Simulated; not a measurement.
The elements of this relaxed trial crystal are hidden behind letters.

```
lattice vectors (Å)
   4.9972    0.0000    0.0000
   0.0000    4.9972    0.0000
   0.0000    0.0000    4.9972
fractional positions
X 0.5000 0.0000 0.0000
X 0.0000 0.5000 0.0000
X 0.0000 0.0000 0.5000
X 0.0000 0.0000 0.0000
X 0.5000 0.5000 0.5000
Z 0.0000 0.5000 0.5000
Z 0.5000 0.0000 0.5000
Z 0.5000 0.5000 0.0000
```

Level of theory: DFT PBE, scalar-relativistic, plane waves, PAW. The final run on the 8-atom cell used 420 eV, a Γ-centred 6×6×6 mesh, 0.10 eV smearing and no spin polarisation.

| Item | Value |
| --- | --- |
| Space group | Pm-3m (No. 221) |
| Conventional cell | a = 4.997 Å |
| Volume per atom | 15.60 Å³ |
| Density | 3.10 g/cm³ |
| Formation energy | +0.12 eV/atom |
| Gap on the 6×6×6 mesh of the 8-atom cell | 0 eV (a metal) |

Energies are uncorrected and count from the elements' standard states at the same level.

Task: X is a p-block element of period 3 and Z is a p-block element of period 3. Which elements are they?

Result: X = Si, Z = P, so the formula is Si5P3. Density times volume gives a mean mass of 3.10 × 15.60/1.6605 = 29.1 u per atom, and this set has 29.2 u. Among the elements that the hints allow, noble gases aside, only these give it. Si on a site of symmetry 4/mmm has 2 Si at 2.50 Å and 4 P at 2.50 Å; Si on a site of symmetry m-3m has 6 Si at 2.50 Å; P has 6 Si at 2.50 Å; 1 more site not described.

An odd number of electrons in the primitive cell allows no gap without spin; a larger cell or a magnetic state could open one. The cell is a metal run without spin; a magnetic state may lie lower. A structure relaxed within its symmetry needn't be a true minimum. Another cell of the same search, in P-3m1, lies 200 meV/atom lower, so this cell isn't the stable form at this level.

Time and hardware: 3 of the runs behind this (PBE cell relaxation; inputs of 8 to 16 atoms) needed 19 s to 6.4 min of wall time each, on one thread of Intel Xeon at 2.5 GHz (Skylake/Cascade Lake). Launch command: `dft run input.yaml --threads 1 --pin off --max-ram 2560MiB --backend cpu --events-out ev --progress --plain --runs-dir out`. The hosts were shared, so the times are rough. The program was a development build.
